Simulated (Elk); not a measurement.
**Core levels through a slab: Sn (110), 3 layers**

The slab, cut from the diamond crystal, was relaxed on PAW files and then solved with all electrons:

```xyz
6
Lattice="4.7065 0.0000 0.0000 0.0000 6.6559 0.0000 0.0000 0.0000 17.7065" Properties=species:S:1:pos:R:3 pbc="T T T"
Sn    3.5298    0.7978    6.5340
Sn    1.1766    5.8581    6.5340
Sn    1.1766    4.1586    8.8533
Sn    3.5298    2.4973    8.8533
Sn    3.5298    0.7978   11.1725
Sn    1.1766    5.8581   11.1725
```

Level of theory: DFT with PBE, scalar-relativistic, in Elk 11.2.3 (with local patches); a Γ-centred 6×4×1 k mesh, Fermi–Dirac smearing of 0.02 eV, R·Kmax = 7, lmax = 8, sphere radii Sn 2.57 bohr, no spin polarisation. all-electron APW+lo with Dirac cores.

Spin–orbit coupling is left out of the bands (the Dirac cores keep it), which matters for the heavy atoms. Real surfaces of this kind reconstruct, which a 1×1 cell forbids. Elk's basis wasn't converged run by run.

Kohn–Sham Sn 3d5/2 levels count as depth below the Fermi level.

| atom | height (Å) | level (eV) | sphere charge (e) |
| --- | --- | --- | --- |
| Sn1 | 0.00 | 465.03 | 48.042 |
| Sn2 | 0.00 | 465.03 | 48.042 |
| Sn3 | 2.32 | 465.04 | 48.084 |

Q: What work function follows from the Coulomb potential in the vacuum?

A: 4.26 eV.

Q: With a whole 3d5/2 hole on the outer or on the middle atom of every cell, what is the shift of the outer atom?

A: -0.33 eV (total-energy difference; 481.31 against 481.64 eV), where the ground-state levels alone give -0.01 eV. The difference, -0.33 eV, is the final state's part, for a whole layer of holes. The hole is shared by both spins, which puts the absolute values above those of a spin-polarised hole, and the one-sided hole has no dipole correction.

Time and hardware: 4 timed runs behind this (inputs of 4 to 6 atoms) needed 39 s to 9.5 min of wall time each, on 2 threads of Arm Neoverse V1. Launch command: `OMP_NUM_THREADS=2 elk`. The hosts were shared with other jobs, which can slow a run.
